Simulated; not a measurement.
**TiSn2O6: computed properties**

The calculation used DFT PBE, scalar-relativistic, plane waves, PAW.

Settings: cutoff 420 eV, Γ-centred mesh 6×6×4 on the computed 9-atom cell, Gaussian smearing of 0.02 eV; no spin polarisation.

The structure is relaxed at this level of theory with its symmetry kept, and needn't be the ground state of this composition.

```
CELL_PARAMETERS angstrom
4.96425 -2.74929 -0.00868
4.96425 2.74929 -0.00868
-0.12792 0.00000 6.31514
ATOMIC_POSITIONS crystal
Ti 0.44271 0.55729 0.00000
Sn 0.00481 0.45869 0.32667
Sn 0.54131 0.99519 0.67333
O 0.38858 0.88028 0.89709
O 0.70035 0.42536 0.21369
O 0.90959 0.68172 0.58969
O 0.31828 0.09041 0.41031
O 0.11972 0.61142 0.10291
O 0.57464 0.29965 0.78631
```

| Item | Value |
| --- | --- |
| Space group | C2 (No. 5) |
| Volume per atom | 19.15 Å³ |
| Formation energy from the elements' standard states (uncorrected) | -1.865 eV/atom |
| Kohn–Sham band gap | 2.79 eV, indirect from (0.208, -0.208, 0.000) to Γ |
| Orbital (Löwdin) character of the top 1 eV of the valence band | O 2p 94 % |
| Orbital (Löwdin) character of the lowest 1 eV of the conduction band | Sn 5s 40 %, O 2p 25 %, Ti 3d 14 %, O 2s 11 % |
| Electron masses at the edge by direction of the standard setting (m_e; one valley, along these axes only; no spin-orbit coupling) | x: 1.4; y: 0.72; z: 0.94 |
| Hole masses at the edge by direction of the standard setting (m_e; one valley, along these axes only; no spin-orbit coupling) | x: 6.8; y: 6.4; z: 4.0 |
| Bader charge by site (e) | Ti (1 in the cell) 2.21, Sn (2 in the cell) 2.37, O (2 in the cell) -1.15, O (2 in the cell) -1.15, O (2 in the cell) -1.18 |

A magnetic start lost its moments in a first run, so spin was left out; other magnetic orders weren't tried.

The cell was found from a structure generator's guess, not taken from experiment. Kohn–Sham gaps at this level usually fall short of measured ones. Löwdin shares on free-atom orbitals overweight diffuse shells in the empty bands.

Wall time of the runs with 9 atoms in the input, where recorded: PBE cell relaxation, 37 s; PBE single point (2 runs), 26 to 79 s each. They ran on 4 threads of Arm Neoverse V2. Launch command: `dft run input.yaml --threads 4 --pin off --max-ram 8192MiB --backend cpu --events-out ev --progress --plain --runs-dir out`. The times give a sense of scale, and aren't a controlled comparison. The hosts were shared, so the times are rough. The program was a development build.
